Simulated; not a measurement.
# MnSi (Pm-3m): reference runs

How does MnSi come out in PBE? The cell is run as given and disturbed.

Program: an electronic-structure code. These are calculated values, not measurements. Logs are shortened: lines on timing, memory, paths and dates and some standing lists are left out, and cuts for length are marked.

### 1 The crystal as given

The structure is cubic, space group Pm-3m (No. 221). The conventional cell has a = 3.072 Å, b = 3.072 Å, c = 3.072 Å, α = 90.00°, β = 90.00°, γ = 90.00°. Mn (site symmetry m-3m) has 8 Si at 2.66 Å as nearest neighbours. Si (site symmetry m-3m) is surrounded by 8 Mn at 2.66 Å.

The cell was built by a generator and needn't be a form met in nature.

### 2 Single point, PBE, collinear spin, ferromagnetic start

Contents of input.yaml:

```yaml
crystal:
  lattice:
    - [3.07218072, 0.0, 0.0]
    - [0.0, 3.07218072, 0.0]
    - [0.0, 0.0, 3.07218072]
  atoms:
    - { symbol: Mn, position: [0.0, 0.0, 0.0], spin: 4.0 }
    - { symbol: Si, position: [0.5, 0.5, 0.5] }
kpoints:
  mp_grid: { grid: [9, 9, 9] }
scf:
  occupations: { method: fermi_dirac, width: 0.05 }
hamiltonian:
  xc: pbe
  pseudopotentials: { kind: all_electron, lapw: { basis_error: 0.001 } }
magnetization:
  spin_polarized: true
output:
  forces: true
  stress: true
  eigenvalues: true
  populations: true
```

Potentials or basis: all-electron LAPW, scalar-relativistic.

On the command line:

```console
> dft run input.yaml --threads 2 --pin off --max-ram 6144MiB --backend cpu --events-out ev --progress --plain --runs-dir out
```

The log of the run:

```text
Warning: RAYON_NUM_THREADS=2 ignored (pool sized by the plan → 2); use --threads N
Mn: projections on atomic orbitals take those of the free atom 1s2 2s2 2p6 3s2 3p6 3d5 4s2, of charge +0.00 (hamiltonian.pseudopotentials.projection_atoms)
Si: projections on atomic orbitals take those of the free atom 1s2 2s2 2p6 3s2 3p2, of charge +0.00 (hamiltonian.pseudopotentials.projection_atoms)
LAPW: plane waves up to 7.370 Å⁻¹, error target 1.0e-3 eV per atom; small_component_spin mean_spin; Si in spheres of 1.198 Å, 12 of its electrons in bands, Dirac shells []; Mn in spheres of 1.463 Å, 15 of its electrons in bands, Dirac shells [] (how accurate: hamiltonian.pseudopotentials.lapw.basis_error, Limitations)
Engine: dft, aarch64-unknown-linux-gnu
Pseudopotentials: kind: all_electron
Pseudopotential: Mn, LAPW, valence charge 15, lapw/all_electron/scalar/gaussian/Mn, Koelling and Harmon's equation, gaussian nucleus
Pseudopotential: Si, LAPW, valence charge 12, lapw/all_electron/scalar/gaussian/Si, Koelling and Harmon's equation, gaussian nucleus
Functional definition: PBE
  parameter kappa = 0.804
  parameter beta = 0.06672455060314922
  exchange = pbe_x(kappa = kappa, mu = beta*pi^2/3)
  correlation = pbe_c(beta = beta)
Crystal: 2 atoms, lattice volume = 28.996 Å³
Basis set: ecut = 206.9403816492729 eV, 179 PW (Γ), exchange–correlation at level 2
Bands: 20, of which v1, the nominal top of the filled ones, is band 14 counted from 1 (13 counted from 0)
Symmetry: 48 space group operations
Space group: Pm-3m (ITA 221), of the structure as read, at distance tolerance 3.1e-5 Å
Magnetic group: BNS 221.92 (UNI 1594), of the structure as read, at distance tolerance 3.1e-5 Å
k-points: 35 of 729
Non-local potential: Mn, projectors of the file, none
Non-local potential: Si, projectors of the file, none
Initial density: superposition of atomic densities (chi_scale 0.1, normalization cell)
Starting moments: Σ|m| = 4 μB on 1 of 2 sites
Initial wavefunctions: plane waves of lowest kinetic energy (no species holds an atomic orbital)
Functional: x = pbe(κ = 0.804, μ = 0.2195149727645171), c = pbe(β = 0.06672455060314922)
iter 1 solved again at ethr=6.44e-4 eV; its pass at ethr=1.00e-1 eV (dr2=1.74e-1 eV) is discarded
SCF iter   1: F=—  HF=-39420.283876 eV  |F-HF|=—  |Δ(HF+E_count)|=         —  Δρ=3.14e-2 (↑2.55e-2 ↓3.14e-2)  dr2=1.74e-1  dr2_m=1.93e-1  M=2.679 μB ∫|m|=2.977 μB  β_m=0.30  ethr=6.44e-4  ⟨swp⟩=2.6  Hψ=9320  notcnv=0
Mixer restart at iter 1: flushing history
preconditioner: auto → none  [metal: Δε(μ)=0.090 eV  Ē_g=8.487 eV  σ=0.050 eV  W_gap=0.36  n_scr=6 (ndim 8)  ℏωp=22.9 eV  f_vac=0.000  D(μ)=2.41/eV (n_scr^D=26)  sad-step TF]
SCF iter   2: F=—  HF=-39420.261527 eV  |F-HF|=—  |Δ(HF+E_count)|=   2.23e-2  Δρ=2.34e-2 (↑1.99e-2 ↓2.34e-2)  dr2=7.96e-2  dr2_m=1.14e-1  M=2.596 μB ∫|m|=2.911 μB  β_m=0.65  ethr=6.43e-4  ⟨swp⟩=2.0  Hψ=4089  notcnv=0
SCF iter   3: F=—  HF=-39420.407408 eV  |F-HF|=—  |Δ(HF+E_count)|=         —  Δρ=1.30e-2 (↑1.30e-2 ↓6.67e-3)  dr2=1.77e-1  dr2_m=5.26e-3  M=2.546 μB ∫|m|=2.942 μB  β_m=0.65  ethr=2.95e-4  ⟨swp⟩=3.0  Hψ=4284  notcnv=0
Mixer restart at iter 3: flushing history
SCF iter   4: F=—  HF=-39421.045036 eV  |F-HF|=—  |Δ(HF+E_count)|=   6.38e-1  Δρ=4.57e-2 (↑4.57e-2 ↓2.40e-2)  dr2=5.02e-1  dr2_m=2.83e-1  M=1.182 μB ∫|m|=1.583 μB  β_m=0.30  ethr=2.95e-4  ⟨swp⟩=3.1  Hψ=4885  notcnv=0  recentre
iter 5 solved again at ethr=1.98e-5 eV; its pass at ethr=2.95e-4 eV (dr2=5.35e-3 eV) is discarded
SCF iter   5: F=—  HF=-39420.195354 eV  |F-HF|=—  |Δ(HF+E_count)|=   8.50e-1  Δρ=5.41e-3 (↑5.41e-3 ↓3.37e-3)  dr2=5.36e-3  dr2_m=4.72e-3  M=2.511 μB ∫|m|=2.877 μB  β_m=0.31  ethr=1.98e-5  ⟨swp⟩=2.0  Hψ=7283  notcnv=0
SCF iter   6: F=—  HF=-39420.184775 eV  |F-HF|=—  |Δ(HF+E_count)|=         —  Δρ=3.06e-3 (↑3.06e-3 ↓2.90e-3)  dr2=8.86e-5  dr2_m=2.35e-3  M=2.485 μB ∫|m|=2.848 μB  β_m=0.53  ethr=1.98e-5  ⟨swp⟩=2.0  Hψ=3683  notcnv=0
the basis was enlarged: its passes take 435.0 KiB over the memory plan, 2 of 2 planned eigensolver slots
SCF iter   7: F=—  HF=-39420.183579 eV  |F-HF|=—  |Δ(HF+E_count)|=   1.20e-3  Δρ=1.61e-3 (↑1.60e-3 ↓1.61e-3)  dr2=4.59e-6  dr2_m=6.81e-4  M=2.499 μB ∫|m|=2.862 μB  β_m=0.56  ethr=3.28e-7  ⟨swp⟩=2.8  Hψ=3867  notcnv=0
SCF iter   8: F=—  HF=-39420.183225 eV  |F-HF|=—  |Δ(HF+E_count)|=   3.55e-4  Δρ=7.08e-4 (↑7.08e-4 ↓7.08e-4)  dr2=1.01e-6  dr2_m=1.33e-4  M=2.510 μB ∫|m|=2.873 μB  β_m=0.78  ethr=1.70e-8  ⟨swp⟩=3.0  Hψ=4089  notcnv=0
SCF iter   9: F=—  HF=-39420.183206 eV  |F-HF|=—  |Δ(HF+E_count)|=   1.88e-5  Δρ=5.85e-4 (↑5.85e-4 ↓5.67e-4)  dr2=3.79e-7  dr2_m=8.79e-5  M=2.512 μB ∫|m|=2.876 μB  β_m=0.89  ethr=3.72e-9  ⟨swp⟩=3.0  Hψ=4037  notcnv=0
SCF iter  10: F=—  HF=-39420.183164 eV  |F-HF|=—  |Δ(HF+E_count)|=   4.21e-5  Δρ=3.75e-4 (↑3.75e-4 ↓3.60e-4)  dr2=2.25e-7  dr2_m=3.58e-5  M=2.515 μB ∫|m|=2.878 μB  β_m=0.81  ethr=1.40e-9  ⟨swp⟩=3.0  Hψ=4086  notcnv=0
SCF iter  11: F=—  HF=-39420.183145 eV  |F-HF|=—  |Δ(HF+E_count)|=   1.86e-5  Δρ=2.30e-4 (↑2.30e-4 ↓2.20e-4)  dr2=9.04e-8  dr2_m=1.35e-5  M=2.516 μB ∫|m|=2.879 μB  β_m=0.56  ethr=8.32e-10  ⟨swp⟩=3.0  Hψ=3977  notcnv=0
SCF iter  12: F=—  HF=-39420.183135 eV  |F-HF|=—  |Δ(HF+E_count)|=   1.07e-5  Δρ=3.64e-6 (↑3.64e-6 ↓3.49e-6)  dr2=4.80e-10  dr2_m=3.25e-9  M=2.518 μB ∫|m|=2.882 μB  β_m=0.78  ethr=3.35e-10  ⟨swp⟩=3.2  Hψ=4092  notcnv=0
SCF iter  13: F=—  HF=-39420.183135 eV  |F-HF|=—  |Δ(HF+E_count)|=   2.67e-8  Δρ=1.58e-6 (↑1.31e-6 ↓1.58e-6)  dr2=1.68e-10  dr2_m=5.34e-10  M=2.518 μB ∫|m|=2.882 μB  β_m=0.89  ethr=1.78e-12  ⟨swp⟩=3.0  Hψ=4103  notcnv=0
SCF iter  14: F=-39420.183135 eV  HF=-39420.183135 eV  |F-HF|=2.42e-8  |Δ(HF+E_count)|=   4.64e-9  Δρ=1.59e-6 (↑1.59e-6 ↓1.15e-6)  dr2=3.63e-9  dr2_m=2.50e-11  M=2.518 μB ∫|m|=2.882 μB  ethr=1.67e-12 (applied; sched 1.00e-12)  ⟨swp⟩=3.0  Hψ=4045  notcnv=0
SCF 1 converged in 14 iterations: F = -39420.183135 eV  dr2 = 3.63e-9
Initial density: read from a saved state, or passed on in memory by an earlier SCF of this step, an earlier step, the calling program or the single point that the run made first
Starting moments: Σ|m| = 4 μB on 1 of 2 sites; this step starts from the density that it was given
Initial wavefunctions: those read from a saved state, or passed on in memory by an earlier step or the calling program
iter 1 solved again at ethr=1.36e-11 eV; its pass at ethr=3.70e-6 eV (dr2=3.66e-9 eV) is discarded
SCF iter   1: F=—  HF=-39420.183135 eV  |F-HF|=—  |Δ(HF+E_count)|=         —  Δρ=1.59e-6 (↑1.59e-6 ↓1.15e-6)  dr2=3.65e-9  dr2_m=2.50e-11  M=2.518 μB ∫|m|=2.882 μB  ethr=1.36e-11  ⟨swp⟩=4.0  Hψ=7558  notcnv=0
the basis was enlarged: its passes take 435.0 KiB over the memory plan, 2 of 2 planned eigensolver slots
preconditioner: auto → none  [metal: Δε(μ)=0.028 eV  Ē_g=8.418 eV  σ=0.050 eV  W_gap=0.14  n_scr=6 (ndim 8)  ℏωp=22.9 eV  f_vac=0.000  D(μ)=2.16/eV (n_scr^D=26)]
SCF iter   2: F=—  HF=-39420.657131 eV  |F-HF|=—  |Δ(HF+E_count)|=   4.74e-1  Δρ=1.72e-2 (↑1.72e-2 ↓1.63e-2)  dr2=5.48e-1  dr2_m=2.51e-4  M=0.977 μB ∫|m|=1.250 μB  ethr=3.70e-6  ⟨swp⟩=3.8  Hψ=4913  notcnv=0
SCF iter   3: F=—  HF=-39420.188873 eV  |F-HF|=—  |Δ(HF+E_count)|=   4.68e-1  Δρ=1.49e-3 (↑5.80e-4 ↓1.49e-3)  dr2=1.84e-3  dr2_m=8.85e-5  M=0.994 μB ∫|m|=1.300 μB  ethr=3.70e-6  ⟨swp⟩=3.8  Hψ=4826  notcnv=0
iter 4 solved again at ethr=6.21e-9 eV; its pass at ethr=3.70e-6 eV (dr2=1.68e-6 eV) is discarded
SCF iter   4: F=—  HF=-39420.187987 eV  |F-HF|=—  |Δ(HF+E_count)|=   8.85e-4  Δρ=3.37e-5 (↑3.37e-5 ↓2.49e-5)  dr2=1.68e-6  dr2_m=2.41e-8  M=0.977 μB ∫|m|=1.259 μB  ethr=6.21e-9  ⟨swp⟩=2.7  Hψ=6551  notcnv=0
SCF iter   5: F=-39420.187987 eV  HF=-39420.187987 eV  |F-HF|=4.54e-9  |Δ(HF+E_count)|=   4.11e-7  Δρ=2.15e-6 (↑2.15e-6 ↓1.11e-6)  dr2=3.19e-9  dr2_m=2.58e-10  M=0.977 μB ∫|m|=1.259 μB  ethr=1.75e-8  ⟨swp⟩=2.0  Hψ=3692  notcnv=0
this SCF's setup event announced max_iter 8: a cap that the engine derives, which gives way to 186 iterations because this look along open shells stands lower than the state that it set out from. From here on the SCF can send more iterations than it announced.
iter 6 did not close the SCF: its close was put off for a basis of augmented plane waves that was refined there (scf_convergence_deferred on its scf_iter line)
SCF iter   6: F=-39420.187987 eV  HF=-39420.187987 eV  |F-HF|=5.91e-9  |Δ(HF+E_count)|=   2.16e-9  Δρ=2.21e-6 (↑2.21e-6 ↓1.16e-6)  dr2=3.55e-9  dr2_m=2.66e-10  M=0.977 μB ∫|m|=1.259 μB  ethr=1.18e-11  ⟨swp⟩=3.8  Hψ=4846  notcnv=0
SCF iter   7: F=—  HF=-39420.188506 eV  |F-HF|=—  |Δ(HF+E_count)|=         —  Δρ=1.37e-6 (↑1.14e-6 ↓1.37e-6)  dr2=1.77e-9  dr2_m=1.79e-10  M=0.977 μB ∫|m|=1.259 μB  ethr=4.50e-11  ⟨swp⟩=2.0  Hψ=3694  notcnv=0
the basis was enlarged: its passes take 1.6 MiB over the memory plan, 2 of 2 planned eigensolver slots
SCF iter   8: F=—  HF=-39420.188518 eV  |F-HF|=—  |Δ(HF+E_count)|=   1.18e-5  Δρ=7.48e-6 (↑5.68e-6 ↓7.48e-6)  dr2=8.18e-8  dr2_m=7.49e-10  M=0.976 μB ∫|m|=1.258 μB  ethr=2.34e-8  ⟨swp⟩=2.0  Hψ=3692  notcnv=0
SCF iter   9: F=-39420.188518 eV  HF=-39420.188518 eV  |F-HF|=2.05e-8  |Δ(HF+E_count)|=   6.41e-8  Δρ=1.56e-6 (↑1.31e-6 ↓1.56e-6)  dr2=3.85e-9  dr2_m=2.45e-11  M=0.976 μB ∫|m|=1.258 μB  ethr=2.21e-9  ⟨swp⟩=2.0  Hψ=3692  notcnv=0
SCF iter  10: F=-39420.188518 eV  HF=-39420.188518 eV  |F-HF|=2.25e-8  |Δ(HF+E_count)|=  7.28e-11  Δρ=1.59e-6 (↑1.37e-6 ↓1.59e-6)  dr2=4.05e-9  dr2_m=2.62e-11  M=0.976 μB ∫|m|=1.258 μB  ethr=1.43e-11  ⟨swp⟩=3.1  Hψ=4132  notcnv=0
SCF 2 converged in 10 iterations: F = -39420.188518 eV  dr2 = 4.05e-9
iter 1 solved again at ethr=1.54e-11 eV; its pass at ethr=1.00e-1 eV (dr2=4.15e-9 eV) is discarded
SCF iter   1: F=—  HF=-39420.188518 eV  |F-HF|=—  |Δ(HF+E_count)|=         —  Δρ=1.59e-6 (↑1.36e-6 ↓1.59e-6)  dr2=4.05e-9  dr2_m=2.62e-11  M=0.976 μB ∫|m|=1.258 μB  β_m=0.30  ethr=1.54e-11  ⟨swp⟩=7.3  Hψ=8481  notcnv=0  reapply=5
the basis was enlarged: its passes take 1.6 MiB over the memory plan, 2 of 2 planned eigensolver slots
preconditioner: auto → none  [metal: Δε(μ)=0.048 eV  Ē_g=8.184 eV  σ=0.050 eV  W_gap=0.24  n_scr=6 (ndim 8)  ℏωp=22.9 eV  f_vac=0.000  D(μ)=2.28/eV (n_scr^D=26)]
SCF iter   2: F=-39420.188518 eV  HF=-39420.188518 eV  |F-HF|=5.97e-8  |Δ(HF+E_count)|=   4.58e-9  Δρ=2.35e-6 (↑2.22e-6 ↓2.35e-6)  dr2=1.03e-8  dr2_m=3.94e-11  M=0.976 μB ∫|m|=1.258 μB  ethr=1.50e-11  ⟨swp⟩=2.6  Hψ=3752  notcnv=0
SCF 3 converged in 2 iterations: F = -39420.188518 eV  dr2 = 1.03e-8
iter 1 solved again at ethr=3.81e-11 eV; its pass at ethr=3.70e-6 eV (dr2=1.03e-8 eV) is discarded
SCF iter   1: F=—  HF=-39420.188518 eV  |F-HF|=—  |Δ(HF+E_count)|=         —  Δρ=2.35e-6 (↑2.22e-6 ↓2.35e-6)  dr2=1.03e-8  dr2_m=3.94e-11  M=0.976 μB ∫|m|=1.258 μB  ethr=3.81e-11  ⟨swp⟩=2.5  Hψ=7251  notcnv=0
the basis was enlarged: its passes take 1.6 MiB over the memory plan, 2 of 2 planned eigensolver slots
SCF iter   2: F=—  HF=-39420.451127 eV  |F-HF|=—  |Δ(HF+E_count)|=   2.63e-1  Δρ=1.55e-2 (↑1.55e-2 ↓1.01e-2)  dr2=2.87e-1  dr2_m=6.40e-3  M=2.341 μB ∫|m|=2.734 μB  ethr=3.70e-6  ⟨swp⟩=3.9  Hψ=4953  notcnv=0
SCF iter   3: F=—  HF=-39420.186888 eV  |F-HF|=—  |Δ(HF+E_count)|=   2.64e-1  Δρ=1.97e-3 (↑1.97e-3 ↓1.52e-3)  dr2=5.22e-3  dr2_m=8.49e-5  M=2.529 μB ∫|m|=2.889 μB  ethr=3.70e-6  ⟨swp⟩=3.7  Hψ=4675  notcnv=0
iter 4 solved again at ethr=1.11e-7 eV; its pass at ethr=3.70e-6 eV (dr2=3.01e-5 eV) is discarded
SCF iter   4: F=—  HF=-39420.183201 eV  |F-HF|=—  |Δ(HF+E_count)|=   3.69e-3  Δρ=1.74e-4 (↑1.74e-4 ↓9.71e-5)  dr2=3.01e-5  dr2_m=8.79e-7  M=2.517 μB ∫|m|=2.881 μB  ethr=1.11e-7  ⟨swp⟩=2.0  Hψ=6469  notcnv=0
an SCF towards Hund's moment on open shells that bore less, with the run's symmetry operations kept, reached no lower state that the run goes on to. This is no proof of a minimum
SCF converged after 2 iterations
Magnetization: 0.9759 μB (13.9880 up, 13.0120 down)
Absolute magnetization: 1.2582 μB (∫|ρ↑−ρ↓|)
Spin contamination: 0.0402 ħ² per cell (⟨S²⟩ above its minimum at these occupations)
Per-site moments (μB) at R_I (Å): [(1.1166429538297535, 1.4625965460776562), (-0.09948166227610145, 1.1979899628132826)]
Free energy (F): -39420.188518 eV
Harris-Foulkes:  -39420.188518 eV  (|F-HF|=5.97e-8)
Internal energy: -39420.169571 eV  (E = F + TS)
E sigma→0 (E₀):  -39420.179044 eV
Entropy (-TS):   -0.018947 eV (-9.474 meV/atom)
Fermi energy:    13.369557 eV
--- Per-component energies (eV) ---
  E_band       = -931.359192
  E_kinetic    = 39825.570708
  E_xc         = -1989.327253
  E_electrostatic = -77256.413026  (all electrons and nuclei)
  E_smearing   = -0.018947  (= −TS)
  E_closure    = 0.000000  (closes the sum)
  E_atoms      = -39405.593203  (free atoms, spherical and without spin; not in F)
  Σ components = -39420.188518   (vs F -39420.188518, Δ=0.00e0)
  Basis errors (estimates in eV, not in F): energy 3.0e-4 per atom: plane waves 2.6e-4 (1.3e-4 summed), levels above the bands 2.0e-78, relativity 4.5e-9, radial functions 3.9e-5, core shells 2.7e-9; eigenvalues (radial functions only) 2.1e-6; not estimated: angular momenta, meshes, grids; target (lapw.basis_error) 1.0e-3; muffin-tin radii Si 1.198 Å, Mn 1.463 Å
--- Forces (eV/Å), atoms counted from 1 ---
  atom   1  Mn    -0.00000000     0.00000000     0.00000000
  atom   2  Si     0.00000000    -0.00000000     0.00000000
  max |Σ_I F_I| component: 3.04e-31 eV/Å
--- Stress (GPa, compression-positive) ---
      -30.644094       0.000000       0.000000
        0.000000     -30.644094       0.000000
        0.000000       0.000000     -30.644094
  P = ⅓ Tr σ = -30.6441 GPa (-306.441 kbar)
--- Band table (eV; the first three rows and the last of 70) ---
  k-point 0 ↑: bands = ["-121.2398", "-77.2901", "-77.2901", "-77.2901", "-66.1678", "-34.9011", "-34.9011", "-34.9011", "1.9147", "11.1002", "11.1002", "12.7696", "12.7696", "12.7696", "16.0112", "16.0112", "16.0112", "20.9952", "20.9952", "21.8642"]
  k-point 1 ↑: bands = ["-121.2398", "-77.2902", "-77.2901", "-77.2901", "-66.1675", "-34.9063", "-34.9007", "-34.9007", "2.1051", "10.9484", "11.1615", "12.5876", "12.5876", "12.7831", "15.0506", "16.3589", "16.3589", "20.9314", "21.4690", "22.9911"]
  k-point 2 ↑: bands = ["-121.2398", "-77.2904", "-77.2901", "-77.2901", "-66.1665", "-34.9195", "-34.8995", "-34.8995", "2.6657", "10.1661", "11.3230", "12.2177", "12.2177", "12.8175", "13.9684", "17.2291", "17.2291", "20.7542", "21.8179", "25.8166"]
  k-point 34 ↓: bands = ["-121.2640", "-77.3208", "-77.3208", "-77.3208", "-64.9790", "-33.7819", "-33.7818", "-33.7818", "8.5642", "9.5753", "9.5753", "11.2701", "14.1401", "14.1401", "14.7576", "15.7916", "15.7916", "17.8328", "17.8328", "18.2624"]
--- Löwdin populations: 2 sites ---
  site symbol       q [e]    m [muB]
     0     Mn     24.5533     1.1600
     1     Si     14.2464    -0.1839
  spilling = 0.005136 (of n_electrons = 39.000000)
```

Run time: 39 s. Hardware: 2 threads of Arm Neoverse V2, shared host; peak memory 0.4 GiB.

Results:

| Quantity | Value |
| --- | --- |
| Free energy | -39420.1885 eV |
| Pressure | -30.6 GPa |
| Band gap on the k mesh | none (metal or under the smearing width) |
| Net moment | 0.98 μB per cell |
| Absolute moment | 1.26 μB per cell |
| Site moments | Mn +1.12; Si -0.10 μB |
| Loewdin charges | Mn +0.45; Si -0.25 e |

Caveat: the atomic charges don't sum to the cell's charge; the pressure on the cell as given is tens of GPa; the moment fell far below its start of 4 μB, so a state of higher moment may lie lower in energy.

### 3 Single point, PBE, collinear spin, ferromagnetic start (atoms moved at random, drawn with an rms of 0.05 Å)

Edit input.yaml of step 2 so:

```diff
@@ -6,4 +6,4 @@
   atoms:
-    - { symbol: Mn, position: [0.0, 0.0, 0.0], spin: 4.0 }
-    - { symbol: Si, position: [0.5, 0.5, 0.5] }
+    - { symbol: Mn, position: [-0.007397, 0.000749, 0.007781], spin: 4.0 }
+    - { symbol: Si, position: [0.482753, 0.492536, 0.49839] }
 kpoints:
```

Potentials or basis: all-electron LAPW, scalar-relativistic.

On the command line:

```console
> dft run input.yaml --threads 2 --pin off --max-ram 6144MiB --backend cpu --events-out ev --progress --plain --runs-dir out
```

Wall time 6.3 min (2 threads of Arm Neoverse V2, shared host); peak memory 1.6 GiB.

The run converged. Its results:

* Free energy: -39420.1876 eV
* Pressure: -30.6 GPa
* Largest force: 0.038 eV/Å
* Band gap on the k mesh: none (metal or under the smearing width)
* Net moment: 0.97 μB per cell
* Absolute moment: 1.26 μB per cell
* Site moments: Mn +1.11; Si -0.10 μB
* Loewdin charges: Mn +0.45; Si -0.25 e

Forces in eV/Å, atoms in the order of the input:
```
Mn  -0.024 -0.020 -0.023
Si   0.024  0.020  0.023
```

Stress tensor (GPa, compression positive):
```
-30.58   0.07   0.09
  0.07 -30.56   0.07
  0.09   0.07 -30.57
```

Levels at points of the mesh, in eV from the Fermi level:
Spin up:
| k point | band 10 | band 11 | band 12 | band 13 | band 14 | band 15 | band 16 | band 17 | band 18 | band 19 |
| --- | --- | --- | --- | --- | --- | --- | --- | --- | --- | --- |
| (0.00, 0.00, 0.00) | -2.27 | -2.27 | -0.60 | -0.60 | -0.60 | 2.65 | 2.65 | 2.65 | 7.62 | 7.63 |
Spin down:
```tsv
k point	band 11	band 12	band 13	band 14	band 15	band 16
(0.00, 0.00, 0.00)	-1.80	0.66	0.67	0.67	2.58	2.58
```

Caveat: the atomic charges don't sum to the cell's charge; the cell as given lies far from equilibrium; the moment fell far below its start of 4 μB, so a state of higher moment may lie lower in energy.
